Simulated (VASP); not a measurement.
# AlN (P6_3mc) in VASP: a series of runs

The runs below take AlN through relaxation of cell and atoms, vibrations by finite differences, with PBE.

Program: VASP 6.6.1. These are calculated values, not measurements. Logs are shortened: lines on timing, memory, paths and dates and some standing lists are left out, and cuts for length are marked.

## 1. Starting point

It takes space group P6_3mc (No. 186, hexagonal). The conventional cell has a = 3.113 Å, b = 3.113 Å, c = 4.981 Å, α = 90.00°, β = 90.00°, γ = 120.00°. Al (site symmetry 3m) has 4 N at 1.89 Å as nearest neighbours. Around N (site symmetry 3m) lie 4 Al at 1.89 Å.

## 2. Relaxation of cell and atoms, PBE

INCAR reads:

```
SYSTEM = AlN
PREC = Accurate
ENCUT = 520
EDIFF = 0.05
ISMEAR = 0
SIGMA = 0.02
LREAL = .FALSE.
LASPH = .TRUE.
NELM = 80
ALGO = Normal
ISIF = 3
LWAVE = .FALSE.
LCHARG = .FALSE.
GGA = PE
IBRION = 2
NSW = 80
EDIFFG = -0.002
KPAR = 4
```

KPOINTS reads:

```
Automatic mesh
0
G
  12 12 6
  0 0 0
```

POSCAR reads:

```
AlN
1.0
    3.1130000000      0.0000000000      0.0000000000
   -1.5565000000      2.6959370800      0.0000000000
    0.0000000000      0.0000000000      4.9810000000
Al N
2 2
Direct
    0.3333333300      0.6666666700      0.0000000000
    0.6666666700      0.3333333300      0.5000000000
    0.3333333300      0.6666666700      0.3800000000
    0.6666666700      0.3333333300      0.8800000000
```

Potentials or basis: VASP PAW PBE potentials, release 64 (Al, N).

Command:

```
$ cat potpaw_PBE.64/Al/POTCAR potpaw_PBE.64/N/POTCAR > POTCAR
$ mpirun -np 4 vasp_std > vasp.out
```

OUTCAR:

```text
SYSTEM = AlN
   PREC = Accurate
   ENCUT = 520
   EDIFF = 0.05
   ISMEAR = 0
   LREAL = .FALSE.
   LASPH = .TRUE.
   NELM = 80
   ISIF = 3
   GGA = PE
   IBRION = 2
   NSW = 80
   EDIFFG = -0.002

 ion  position               nearest neighbor table
   1  0.333  0.667  0.000-   3 1.89   4 1.89   4 1.89   4 1.89   2 3.07   2 3.07   2 3.07   2 3.07
                             2 3.07   2 3.07
   2  0.667  0.333  0.500-   4 1.89   3 1.89   3 1.89   3 1.89   1 3.07   1 3.07   1 3.07   1 3.07
                             1 3.07   1 3.07
   3  0.333  0.667  0.380-   1 1.89   2 1.89   2 1.89   2 1.89
   4  0.667  0.333  0.880-   2 1.89   1 1.89   1 1.89   1 1.89

  LATTYP: Found a hexagonal cell.
 ALAT       =     3.1130000000
 C/A-ratio  =     1.6000642467

  Lattice vectors:

 A1 = (   3.1130000000,   0.0000000000,   0.0000000000)
 A2 = (  -1.5565000000,   2.6959370800,   0.0000000000)
 A3 = (   0.0000000000,   0.0000000000,   4.9810000000)

Analysis of symmetry for initial positions (statically):
=====================================================================
 Subroutine PRICEL returns:
 Original cell was already a primitive cell.

 Routine SETGRP: Setting up the symmetry group for a
 hexagonal supercell.

 Subroutine GETGRP returns: Found 12 space group operations
 (whereof  6 operations were pure point group operations)
 out of a pool of 24 trial point group operations.

The static configuration has the point symmetry C_3v.
 The point group associated with its full space group is C_6v.

Analysis of symmetry for dynamics (positions and initial velocities):
=====================================================================
 Subroutine PRICEL returns:
 Original cell was already a primitive cell.

 Routine SETGRP: Setting up the symmetry group for a
 hexagonal supercell.

 Subroutine GETGRP returns: Found 12 space group operations
 (whereof  6 operations were pure point group operations)
 out of a pool of 24 trial point group operations.

The dynamic configuration has the point symmetry C_3v.
 The point group associated with its full space group is C_6v.

 Subroutine INISYM returns: Found 12 space group operations
 (whereof  6 operations are pure point group operations),
 and found     1 'primitive' translations

----------------------------------------------------------------------------------------

                                     Primitive cell

  volume of cell :      41.8028

  direct lattice vectors                    reciprocal lattice vectors
     3.113000000  0.000000000  0.000000000     0.321233537  0.185464269  0.000000000
    -1.556500000  2.695937080  0.000000000     0.000000000  0.370928538  0.000000000
     0.000000000  0.000000000  4.981000000     0.000000000  0.000000000  0.200762899

  length of vectors
     3.113000000  3.112999998  4.981000000     0.370928538  0.370928538  0.200762899

  position of ions in fractional coordinates (direct lattice)
     0.333333330  0.666666670  0.000000000
     0.666666670  0.333333330  0.500000000
     0.333333330  0.666666670  0.380000000
     0.666666670  0.333333330  0.880000000

  ion indices of the primitive-cell ions
   primitive index   ion index
                 1           1
                 2           2
                 3           3
                 4           4

----------------------------------------------------------------------------------------

 KPOINTS: Automatic mesh

Automatic generation of k-mesh.
 Grid dimensions read from file:
 generate k-points for:   12   12    6

 Generating k-lattice:

  Cartesian coordinates                     Fractional coordinates (reciprocal lattice)
     0.026769461  0.015455356  0.000000000     0.083333333 -0.000000000  0.000000000
     0.000000000  0.030910712  0.000000000     0.000000000  0.083333333  0.000000000
     0.000000000  0.000000000  0.033460483     0.000000000  0.000000000  0.166666667

  Length of vectors
     0.030910711  0.030910712  0.033460483

  Shift w.r.t. Gamma in fractional coordinates (k-lattice)
     0.000000000  0.000000000  0.000000000

 Subroutine IBZKPT returns following result:
 ===========================================

 Found     76 irreducible k-points:

 Following reciprocal coordinates:
            Coordinates               Weight
  0.000000  0.000000  0.000000      1.000000
  0.083333  0.000000  0.000000      6.000000
  0.166667  0.000000  0.000000      6.000000
  0.250000  0.000000  0.000000      6.000000
  0.333333  0.000000  0.000000      6.000000
  0.416667  0.000000  0.000000      6.000000
[... 16 lines left out ...]
  0.250000  0.000000  0.166667     12.000000
  0.333333  0.000000  0.166667     12.000000
 [... further k-points ...]
   k-points           NKPTS =     76   k-points in BZ     NKDIM =     76   number of bands    NBANDS=     12
   number of dos      NEDOS =    301   number of ions     NIONS =      4
   total plane-waves  NPLWV =  23040
   dimension x,y,z NGX =    24 NGY =   24 NGZ =   40
   dimension x,y,z NGXF=    48 NGYF=   48 NGZF=   80
   ions per type =               2   2
   NGX,Y,Z   is equivalent  to a cutoff of  12.82, 12.82, 13.35 a.u.
   NGXF,Y,Z  is equivalent  to a cutoff of  25.63, 25.63, 26.70 a.u.
 SYSTEM =  AlN
   PREC   = accura    normal or accurate (medium, high low for compatibility)
   ISTART =      0    job   : 0-new  1-cont  2-samecut
   ICHARG =      2    charge: 1-file 2-atom 10-const
   ISPIN  =      1    spin polarized calculation?
   LNONCOLLINEAR =      F non collinear calculations
   LSORBIT =      F    spin-orbit coupling
   LASPH  =      T    aspherical Exc in radial PAW
   ENCUT  =  520.0 eV  38.22 Ry    6.18 a.u.   5.79  5.79  9.26*2*pi/ulx,y,z
   NELM   =     80;   NELMIN=  2; NELMDL= -5     # of ELM steps
   EDIFF  = 0.5E-01   stopping-criterion for ELM
   LREAL  =      F    real-space projection
   EDIFFG = -.2E-02   stopping-criterion for IOM
   NSW    =     80    number of steps for IOM
   IBRION =      2    ionic relax: 0-MD 1-quasi-New 2-CG
   NFREE  =      1    steps in history (QN), initial steepest desc. (CG)
   ISIF   =      3    stress and relaxation
   ISYM   =      2    0-nonsym 1-usesym 2-fastsym
   POTIM  = 0.5000    time-step for ionic-motion
   TEBEG  =    0.0;   TEEND  =   0.0 temperature during run
   PSTRESS=    0.0 pullay stress
   NELECT =      16.0000    total number of electrons
   NUPDOWN=      -1.0000    fix difference up-down
   EMIN   =  10.00;   EMAX   =-10.00  energy-range for DOS
   EFERMI =   0.00;   METHOD = LEGACY
   ISMEAR =     0;   SIGMA  =   0.02  broadening in eV -4-tet -1-fermi 0-gaus
   EFERMI_NEDOS =   21; number of points for ismear=-14 and -15
   IALGO  =     38    algorithm
   IMIX   =      4    mixing-type and parameters
     AMIX     =   0.40;   BMIX     =  1.00
     AMIX_MAG =   1.60;   BMIX_MAG =  1.00
  volume/ion in A,a.u.               =      10.45        70.52
  Fermi-wavevector in a.u.,A,eV,Ry     =   1.188629  2.246183 19.222843  1.412839
  Thomas-Fermi vector in A             =   2.324754
   LORBIT       =      0    0 simple, 1 ext, 2 COOP (PROOUT), +10 PAW based schemes
   GGA     = PE    functional components
   LHFCALC =     F    Hartree Fock is set to
   AEXX    =    0.0000 exact exchange contribution
   IVDW    =     0    specifies the selected vdW correction
   LEPSILON=     F    determine dielectric tensor
   LRPA    =     F    only Hartree local field effects (RPA)
 conjugate gradient relaxation of ions
 non-spin polarized calculation
 Gauss-broadening in eV      SIGMA  =   0.02
  energy-cutoff  :      520.00
  volume of cell :       41.80
 maximum number of plane-waves:      1152
 NGX is ok and might be reduce to    24
   NGX = 11   NGY = 11   NGZ = 19

--------------------------------------- Ionic step        1  -------------------------------------------

 number of electron      15.9999997 magnetization

 Free energy of the ion-electron system (eV)
  ---------------------------------------------------
  ext. energy  EPLUGINS =         0.00000000
  ---------------------------------------------------
  free energy    TOTEN  =       -29.77545472 eV

  energy without entropy =      -29.77545472  energy(sigma->0) =      -29.77545472

------------------------ aborting loop because EDIFF is reached ----------------------------------------

  FORCE on cell =-STRESS in cart. coord.  units (eV):
  Direction    XX          YY          ZZ          XY          YZ          ZX
  --------------------------------------------------------------------------------------
  -------------------------------------------------------------------------------------
  Total        2.0029382      2.0029382      2.3995112      0.0000000     -0.0000000     -0.0000000
  in kB       76.7666738     76.7666737     91.9661363      0.0000000     -0.0000000     -0.0000000
  external PRESSURE =      81.8331613 kB  Pullay stress =       0.0000000 kB
[... 95 lines left out ...]
  FREE ENERGIE OF THE ION-ELECTRON SYSTEM (eV)
  ---------------------------------------------------
  free  energy   TOTEN  =       -29.7743084330 eV

  energy  without entropy=      -29.7743084330  energy(sigma->0) =      -29.77430843

[... ionic steps 4 to 31 ...]

--------------------------------------- Ionic step       32  -------------------------------------------

 number of electron      15.9999998 magnetization

------------------------ aborting loop because EDIFF is reached ----------------------------------------
[... 71 lines left out ...]
--------------------------------------- Ionic step       34  -------------------------------------------

 number of electron      15.9999998 magnetization

 Free energy of the ion-electron system (eV)
  ---------------------------------------------------
  ext. energy  EPLUGINS =         0.00000000
  ---------------------------------------------------
  free energy    TOTEN  =       -29.78011839 eV

  energy without entropy =      -29.78011839  energy(sigma->0) =      -29.78011839

 E-fermi :   6.0766     XC(G=0): -10.8327

 val. band max:        5.9747833184   @ k =   0.0000   0.0000   0.0000
 cond. band min:      10.0308460145   @ k =   0.0000   0.0000   0.0000
 fundamental gap:      4.0560626961
 Fermi energy:         6.0765963874

 k-point     1 :       0.0000    0.0000    0.0000
  band No.  band energies     occupation
      1      -9.0986      2.00000
      2      -7.0129      2.00000
      3       0.0643      2.00000
      4       5.1319      2.00000
      5       5.1319      2.00000
      6       5.7742      2.00000
      7       5.7742      2.00000
      8       5.9748      2.00000
      9      10.0308      0.00000
     10      12.4981      0.00000
     11      16.4415      0.00000
     12      17.0149      0.00000
[... 331 lines left out ...]
 k-point    24 :       0.3333    0.0000    0.1667
  band No.  band energies     occupation
      1      -7.8048      2.00000
      2      -6.6112      2.00000
      3       1.1318      2.00000
      4       2.0793      2.00000
      5       2.6811      2.00000
      6       4.2361      2.00000
      7       5.1957      2.00000
      8       5.3305      2.00000
      9      11.7601      0.00000
     10      12.5773      0.00000
     11      14.3299      0.00000
     12      16.0170      0.00000

 [... further k-points ...]

------------------------ aborting loop because EDIFF is reached ----------------------------------------

  FORCE on cell =-STRESS in cart. coord.  units (eV):
  Direction    XX          YY          ZZ          XY          YZ          ZX
  --------------------------------------------------------------------------------------
  -------------------------------------------------------------------------------------
  Total        0.0056554      0.0056554     -0.0000716      0.0000000      0.0000000     -0.0000000
  in kB        0.2130750      0.2130750     -0.0026993      0.0000000      0.0000000     -0.0000000
  external PRESSURE =       0.1411502 kB  Pullay stress =       0.0000000 kB
[... 19 lines left out ...]
  FREE ENERGIE OF THE ION-ELECTRON SYSTEM (eV)
  ---------------------------------------------------
  free  energy   TOTEN  =       -29.7801183850 eV

  energy  without entropy=      -29.7801183850  energy(sigma->0) =      -29.78011839

 reached required accuracy - stopping structural energy minimisation
```

Run time: 46 s. Hardware: 4 MPI ranks of Intel Xeon Platinum 8559C (Emerald Rapids), shared host; peak memory 0.17 GiB.

What came out:

- Free energy: -29.7801 eV
- Relaxed volume: 10.63 Å³/atom
- Relaxed cell: a = 3.129 Å, b = 3.129 Å, c = 5.017 Å, α = 90.00°, β = 90.00°, γ = 120.00°
- Space group after relaxing (to 0.05 Å): P6_3mc (No. 186)
- Energy gained by relaxing: 1.2 meV/atom
- Ionic steps: 34
- Pressure after relaxing: 0.0 GPa
- Band gap on the k mesh: 4.06 eV, direct

The path:
```csv
step,energy change (eV),largest force (eV/Å),pressure (GPa),volume (Å³)
1,0.0000,0.1270,8.18,41.80
2,0.0817,0.0756,-10.54,45.12
3,0.0011,0.0139,-2.70,43.18
4,-0.0032,0.0464,-1.86,42.84
5,-0.0035,0.0893,0.40,42.29
6,-0.0040,0.0733,0.59,42.41
7,-0.0042,0.0575,-0.24,42.63
8,-0.0042,0.0623,-0.37,42.59
9,-0.0043,0.0692,-0.01,42.50
10,-0.0043,0.0663,0.04,42.53
11,-0.0043,0.0636,-0.10,42.56
12,-0.0043,0.0626,-0.21,42.58
13,-0.0047,0.0212,-0.22,42.56
14,-0.0046,0.0204,-0.15,42.56
15,-0.0046,0.0010,-0.18,42.57
16,-0.0046,0.0125,-0.20,42.57
17,-0.0046,0.0077,-0.20,42.57
18,-0.0046,0.0057,-0.20,42.57
19,-0.0046,0.0048,-0.20,42.57
20,-0.0047,0.0039,-0.03,42.50
21,-0.0046,0.0030,0.13,42.48
22,-0.0046,0.0045,0.16,42.50
23,-0.0047,0.0046,0.10,42.50
24,-0.0047,0.0013,0.01,42.53
25,-0.0047,0.0004,-0.08,42.54
26,-0.0047,0.0018,-0.09,42.54
27,-0.0047,0.0020,-0.06,42.53
28,-0.0047,0.0004,-0.03,42.51
29,-0.0047,0.0007,0.07,42.50
30,-0.0047,0.0011,0.10,42.51
31,-0.0047,0.0014,0.05,42.51
32,-0.0047,0.0012,0.04,42.51
33,-0.0047,0.0011,0.03,42.51
34,-0.0047,0.0002,0.01,42.53
```

Final structure:
```
CELL_PARAMETERS angstrom
3.12863 0.00000 0.00000
-1.56431 2.70947 0.00000
0.00000 0.00000 5.01657
ATOMIC_POSITIONS crystal
Al 0.33333 0.66667 0.99926
Al 0.66667 0.33333 0.49926
N 0.33333 0.66667 0.38074
N 0.66667 0.33333 0.88074
```

Levels at points of the mesh, in eV from the valence-band top:
```csv
k point,band 6,band 7,band 8,band 9,band 10,band 11
"(0.00, 0.00, 0.00)",-0.20,-0.20,0.00,4.06,6.52,10.47
"(0.50, 0.00, 0.00)",-2.05,-1.74,-0.68,5.76,5.77,8.04
"(0.00, 0.00, 0.50)",-0.53,-0.53,-0.53,6.32,6.32,10.18
"(0.50, 0.00, 0.50)",-1.44,-1.35,-1.35,5.25,5.25,9.15
```

## 3. Relaxation of cell and atoms, PBE

This run uses another cell than the first one, of 10.63 Å³/atom, 1.017 times its volume.

INCAR is that of step 2.

KPOINTS is that of step 2.

POSCAR reads:

```
AlN                                     
1.0
    3.1286259194      0.0000000000      0.0000000000
   -1.5643129597      2.7094695231     -0.0000000000
   -0.0000000000     -0.0000000000      5.0165661721
  Al              N             
     2     2
Direct
     0.3333333300000021    0.6666666699999979    0.9992575928443275
     0.6666666699999979    0.3333333300000021    0.4992575928443271
     0.3333333300000021    0.6666666699999979    0.3807424071556754
     0.6666666699999979    0.3333333300000021    0.8807424071556751
```

Potentials or basis: VASP PAW PBE potentials, release 64 (Al, N).

Command:

```
$ cat potpaw_PBE.64/Al/POTCAR potpaw_PBE.64/N/POTCAR > POTCAR
$ mpirun -np 4 vasp_std > vasp.out
```

Wall time 27 s (4 MPI ranks of Intel Xeon Platinum 8559C (Emerald Rapids), shared host); peak memory 0.17 GiB.

Results (log left out):

| Quantity | Value |
| --- | --- |
| Free energy | -29.7805 eV |
| Energy gained by relaxing | -1.1 meV/atom |
| Ionic steps | 12 |
| Pressure after relaxing | 0.0 GPa |
| Band gap on the k mesh | 4.06 eV, direct |

The path:
| step | energy change (eV) | largest force (eV/Å) | pressure (GPa) | volume (Å³) |
| --- | --- | --- | --- | --- |
| 1 | 0.0000 | 0.0015 | 4.72 | 42.53 |
| 2 | 0.0549 | 0.0096 | -8.14 | 44.48 |
| 3 | 0.0108 | 0.0008 | -4.25 | 43.22 |
| 4 | 0.0059 | 0.0006 | -2.06 | 42.88 |
| 5 | 0.0045 | 0.0003 | -0.96 | 42.67 |
| 6 | 0.0043 | 0.0004 | -0.50 | 42.60 |
| 7 | 0.0043 | 0.0006 | -0.29 | 42.56 |
| 8 | 0.0043 | 0.0007 | -0.14 | 42.54 |
| 9 | 0.0043 | 0.0007 | -0.08 | 42.53 |
| 10 | 0.0043 | 0.0007 | -0.04 | 42.53 |
| 11 | 0.0043 | 0.0007 | -0.03 | 42.53 |
| 12 | 0.0043 | 0.0007 | -0.02 | 42.53 |

Final structure:
```
Al N
1.0
     3.12865    0.00000    0.00000
    -1.56433    2.70949    0.00000
     0.00000    0.00000    5.01661
Al N
2 2
Cartesian
  0.0000 1.8063 5.0129
  1.5643 0.9032 2.5046
  0.0000 1.8063 1.9100
  1.5643 0.9032 4.4183
```

Levels at points of the mesh, in eV from the valence-band top:
| k point | band 5 | band 6 | band 7 | band 8 | band 9 | band 10 | band 11 | band 12 |
| --- | --- | --- | --- | --- | --- | --- | --- | --- |
| (0.00, 0.00, 0.00) | -0.84 | -0.20 | -0.20 | 0.00 | 4.06 | 6.52 | 10.47 | 11.04 |
| (0.50, 0.00, 0.00) | -3.30 | -2.05 | -1.74 | -0.68 | 5.76 | 5.77 | 8.04 | 10.15 |
| (0.00, 0.00, 0.50) | -0.53 | -0.53 | -0.53 | -0.53 | 6.32 | 6.32 | 10.18 | 10.18 |
| (0.50, 0.00, 0.50) | -1.44 | -1.44 | -1.35 | -1.35 | 5.25 | 5.25 | 9.15 | 9.15 |

A k mesh can miss the band edges.

## 4. Vibrations by finite differences, PBE

This run uses another cell than the first one, of 10.63 Å³/atom, 1.017 times its volume.

INCAR: that of step 3 with these lines changed.

```diff
@@ -14,5 +14,6 @@
 GGA = PE
-IBRION = 2
-NSW = 80
-EDIFFG = -0.002
+IBRION = 6
+NFREE = 2
+POTIM = 0.015
+NSW = 1
 KPAR = 4
```

KPOINTS reads:

```
regular mesh
0
G
  12 12 6
  0 0 0
```

POSCAR reads:

```
AlN                                     
1.0
    3.1286543642      0.0000000000      0.0000000000
   -1.5643271821      2.7094941570      0.0000000000
   -0.0000000000      0.0000000000      5.0166107352
  Al              N             
     2     2
Direct
     0.3333333300000021    0.6666666699999979    0.9992577509716314
     0.6666666699999979    0.3333333300000021    0.4992577509716314
     0.3333333300000021    0.6666666699999979    0.3807422490283712
     0.6666666699999979    0.3333333300000021    0.8807422490283712
```

Command:

```
$ cat potpaw_PBE.64/Al/POTCAR potpaw_PBE.64/N/POTCAR > POTCAR
$ mpirun -np 4 vasp_std > vasp.out
```

Run time: 64 s. Hardware: 4 MPI ranks of Intel Xeon Platinum 8559C (Emerald Rapids), shared host; peak memory 0.45 GiB.

It converged, with:

- Voigt bulk modulus: 127 GPa
- Highest phonon frequency at Γ, LO-TO splitting left out: 592 cm⁻¹
- Most unstable mode: 32i cm⁻¹

Phonon frequencies in cm⁻¹ (negative: imaginary):
| q point | frequencies |
| --- | --- |
| (0.000, 0.000, 0.000) | -32 -2 -2 215 215 526 557 559 571 571 592 592 |

Elastic tensor in Voigt notation (GPa, in the Cartesian axes of the cell as first typed):
```
189 111  80   0   0   0
111 189  80   0   0   0
 80  80 223   0   0   0
  0   0   0  10   0   0
  0   0   0   0  10   0
  0   0   0   0   0  39
```

Clamped-ion elastic tensor (GPa):
```
213 101  64   0   0   0
101 213  64   0   0   0
 64  64 261   0   0   0
  0   0   0  13   0   0
  0   0   0   0  13   0
  0   0   0   0   0  56
```

Pressure term: the cell is under a pressure of 3.6 GPa, the mean of the first three numbers on the first "in kB" line of OUTCAR. That line isn't among those quoted here. By convention, VASP's IBRION = 6 tables give the curvature of the energy in logarithmic strain, while the moduli and stability follow from the slopes of stress against strain. In a stressed cell the two differ by the pressure in the nine constants of the upper-left block (C11, C12, …, C33). So 3.6 GPa was added to those nine, and the others, such as C44, are unchanged. That makes C11 189 GPa in place of 186, and the Voigt bulk modulus 127 GPa in place of 124.

Caveat: some modes are imaginary.
